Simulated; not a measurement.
Levels of theory for Sn3GeO8 (tetragonal HfO2 sites, Pmm2)

All numbers come from a plane-wave code. (Calculated; non-magnetic; the phase may be known or hypothetical.)

Sn3GeO8 on the sites of tetragonal HfO2 (relaxed group Pmm2) (no longer in that coordination), relaxed with r2SCAN. The symmetry is Pmm2 (No. 25, orthorhombic); conventional cell a = 3.736 Å, b = 6.474 Å, c = 5.616 Å, 11.32 Å³ an atom. Sn has 6 O at 1.93–2.35 Å; Ge has 6 O at 1.79–2.20 Å; O has 2 Sn at 1.93 Å; O has 1 Ge at 1.79 Å and 1 Sn at 1.97 Å; O has 3 Sn at 2.04–2.40 Å and 1 Ge at 2.20 Å; O has 2 Ge at 1.98 Å and 2 Sn at 2.35 Å; Sn has 6 O at 1.97–2.40 Å; O has 2 Sn at 2.00 Å (further sites aren't listed).

```xyz
12
Lattice="3.7360 0.0000 0.0000 0.0000 6.4739 0.0000 0.0000 0.0000 5.6158" Properties=species:S:1:pos:R:3 pbc="T T T"
Sn    1.8680    1.6015    3.0116
Ge    0.0000    0.0000   -0.2414
O     1.8680    0.0000    1.9428
O     0.0000    1.4650    0.7942
O     0.0000    1.5600    3.8180
O     1.8680    0.0000    4.7278
Sn    1.8680    4.8724    3.0116
Sn    0.0000    3.2369   -0.0755
O     1.8680    3.2369    1.8611
O     0.0000    5.0089    0.7942
O     0.0000    4.9139    3.8180
O     1.8680    3.2369    4.6170
```

Relaxed lattice by functional, symmetry kept:
```
functional  k mesh  a (Å)  b (Å)  c (Å)  volume (Å³/atom)
       PBE   8×4×6  3.875  6.424  5.885             12.21
    r2SCAN   6×4×4  3.736  6.474  5.616             11.32
    PBEsol   6×4×4  3.755  6.480  5.578             11.31
```

Band edges at fixed r2SCAN geometry:
```csv
level,k mesh,gap (eV),kind,edges,least direct gap (eV)
PBE,8×4×4,0.96,indirect,Z–U (0.30) → Γ,1.04
PBE+SOC,8×4×4,0.96,indirect,Z–U (0.31) → Γ,1.05
r2SCAN,8×4×4,1.50,indirect,Z–U (0.31) → Γ,1.59
```
PBE, PBE+SOC: smearing of 0.02 eV; the others have fixed occupations.
Wave cutoffs: 420 eV, 500 eV (r2SCAN).
Points off the special ones are mesh points or PBE's searched band edges, reused at the other levels. Run but not listed, since they were read on a mesh alone, on too coarse a mesh, or into states of the vacuum: HSE06, PBE0.

The r2SCAN gap is indirect, 1.50 eV (Z–U (0.31 of the way from Z) to Γ), below the direct gap of 1.59 eV at Γ. Spin-orbit coupling changes the PBE gap by +0.004 eV, to 0.96 eV.

Spin-orbit coupling moves the least or the direct gap by up to 0.01 eV, so it can be left out where a tenth of an eV counts. All these functionals give a gap of the same kind, indirect.

r2SCAN (ground state on 6×4×4): The electronic dielectric tensor ε∞ is 4.53, 4.74 and 4.36 along x, y and z. Born charges, averaged over directions: Sn +4.19 to +4.33, Ge +4.29, O -2.30 to -1.83 e. The program notes that the ground state's band table doesn't vouch for all the bands that the response reads.

On the PBEsol cell (a = 3.755 Å, b = 6.480 Å, c = 5.578 Å), with PBEsol: The zone-centre optical frequencies run from 82 to 759 cm⁻¹, none imaginary (the rest of the zone wasn't tested). With the long-range field the highest mode reaches 782 cm⁻¹. By the program's warning the force constants, and with them frequencies and ε⁰, aren't converged on this mesh. The electronic dielectric tensor ε∞ is 5.57, 5.50 and 5.15 along x, y and z. With the ions relaxed, ε⁰ is 34.0, 42.6 and 14.0 along x, y and z. Born charges, averaged over directions: Sn +4.22 to +4.34, Ge +4.32, O -2.32 to -1.84 e. The program notes that the ground state's band table doesn't vouch for all the bands that the response reads.

Only the levels marked +SOC include spin-orbit coupling.

Cost: 8 timed runs behind this needed 8.5 s to 1.7 min of wall time each (median 55 s), on one NVIDIA H100 GPU, with 2 threads of AMD EPYC 7R13 (Zen 3). Of these: r2SCAN single point (12 atoms), 8.5 s; PBE band structure (12 atoms), 9.1 s; r2SCAN relaxation (12 atoms), 48 s; PBE relaxation (12 atoms), 62 s; PBEsol relaxation (12 atoms), 67 s; PBEsol phonon run, 1.7 min. Each time covers all that its run computed. The hosts were shared, and the program was a development build.
